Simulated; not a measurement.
A trial cell of MoS2, before relaxation:

```xyz
3
Lattice="4.3591 0.0000 0.0000 -2.1796 3.7751 0.0000 0.0000 0.0000 4.1186" Properties=species:S:1:pos:R:3 pbc="T T T"
Mo    0.0000    2.5167    0.0000
S     0.0000    0.0000    1.0014
S     0.0000    0.0000    3.1173
```

These are results of DFT PBE, scalar-relativistic, plane waves, PAW, not measurements. Cutoff 420 eV, Gaussian smearing, Γ-centred meshes. Cell and atoms relax first on a coarse mesh, the cell is then made exact in the group found at 0.06 to 0.08 Å, and last on a converged mesh; the steps can't lower the symmetry of their start. Collinear spin, starting moments Mo 1.0 μB; the moments died out early, so the last step has no spin.

A guess keeps its type if space group and coordination stay and the shape of the cell changes little (axis ratios within about 15 %, angles within 6°); the volume may change.

Question: Does this structure survive the relaxation?

Answer: It doesn't keep its type. The symmetry stays P-6m2 (No. 187). The volume per atom stays near 22.6 Å³. The shortest distance goes from 2.00 Å (S–S) to 2.41 Å (Mo–S). The ratio c/a of the conventional cell changes by a factor of 2.56. Counting neighbours within 15 % of an atom's shortest distance, the start has Mo 6, S 2 and the end Mo 6, S 3. In detail, at the end around Mo lie 6 S at 2.41 Å; S has 3 Mo at 2.41 Å.

```
Mo S
1.0
     3.18483    0.00000    0.00000
    -1.59241    2.75814    0.00000
     0.00000    0.00000    7.70950
Mo S
1 2
Direct
  0.33333 0.66667 0.00000
  0.00000 0.00000 0.20267
  0.00000 0.00000 0.79733
```

The last run used a 12×12×4 mesh (in the run's order of axes) for its 3-atom cell and Gaussian smearing of 0.02 eV. Weakly bound directions are ill-defined at this level, which has no dispersion term. A structure relaxed within its symmetry needn't be a true minimum.

Timing: 4 of the runs behind this (inputs of 3 atoms; 1 unconverged or failed) lasted 5.6 to 28 s of wall time each, on one thread of AMD EPYC 9R45 (Zen 5). Launch command: `dft run input.yaml --threads 1 --pin off --max-ram 2560MiB --backend cpu --events-out ev --progress --plain --runs-dir out`. The hosts were shared, and the program was a development build.
